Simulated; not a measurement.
# Calculated with an electronic-structure code: LaSe, relaxation

The input file (plane waves):

```yaml
crystal:
  lattice:
    - [0.0, 2.914897, 2.914897]
    - [2.914897, 0.0, 2.914897]
    - [2.914897, 2.914897, 0.0]
  atoms:
    - { symbol: Se, position: [0.5, 0.5, 0.5] }
    - { symbol: La, position: [0.0, 0.0, 0.0] }
  symmetry: { tolerance: 0.0003 }
kpoints:
  mp_grid: { grid: [10, 10, 10], shift: [0, 0, 0] }
magnetization:
  spin_polarized: false
scf:
  occupations: { method: fermi_dirac, width: 0.0172 }
  lower_state_search: "off"
hamiltonian:
  pseudopotentials: { kind: paw }
  xc: pbe
basis:
  ecutwfc: 420
  fft_grid_basis: typed
relax:
  max_steps: 60
  cell: { p_target: 0.0 }
output:
  forces: true
  stress: true
  eigenvalues: true
  bader: true
  populations: true
  elf: true
  write_potential: true
  volumetric_format: npy
  dos:
    e_range: [-12, 8]
    de: 0.05
    projected: { site_lists: { La: [La], Se: [Se] } }
  write_density: true
checkpoint:
  read: saved_state
```

The command:

```bash
dft run input.yaml --threads 2 --pin off --max-ram 3584MiB --backend cpu --events-out ev --progress --plain --runs-dir out
```

Origin of the cell: a known structure type with other elements, at an estimated volume, so it need not be a known compound.

The saved state is a converged single point of the same cell.

Steps («new basis» is an SCF on plane waves selected anew at the same cell):

```csv
step,ΔF (meV/atom),max force component (eV/Å),P (GPa),volume (Å³),SCF iterations,step was
1,0.0,0.000,13.09,49.53,4,accepted
2,-132.4,0.000,-0.27,57.14,6,accepted
3,-132.5,0.000,-0.06,56.96,4,accepted
4,-132.5,0.000,0.00,56.91,4,accepted
5,-132.7,0.000,0.01,56.91,7,new basis
```

The starting structure.

Space group Fm-3m (No. 225); the run's cell has a = 4.122 Å, b = 4.122 Å, c = 4.122 Å, α = 60.00°, β = 60.00°, γ = 60.00°. Shortest distances: La–Se 2.91 Å.

After:

Space group Fm-3m (No. 225); the run's cell has a = 4.318 Å, b = 4.318 Å, c = 4.318 Å, α = 60.00°, β = 60.00°, γ = 60.00°. Shortest distances: La–Se 3.05 Å.

```yaml
crystal:
  lattice:
    - [0.00000, 3.05298, 3.05298]
    - [3.05298, 0.00000, 3.05298]
    - [3.05298, 3.05298, 0.00000]
  atoms:
    - { symbol: Se, position: [0.50000, 0.50000, 0.50000] }
    - { symbol: La, position: [0.00000, 0.00000, 0.00000] }
```

| Quantity | Value |
| --- | --- |
| Free energy lowered by | 132.7 meV/atom |
| Volume change | 14.90 % |
| Final pressure | 0.01 GPa |
| Relaxation steps listed | 5 |

Caveats: no moments, though an odd count or open d shells may carry them; no spin-orbit coupling, though heavy elements are present; the relaxation held the start's symmetry, so the end may be a saddle point.

Time: 13 s on 2 threads of Arm Neoverse V1, on a shared host, peak memory 0.39 GiB, from a saved density.
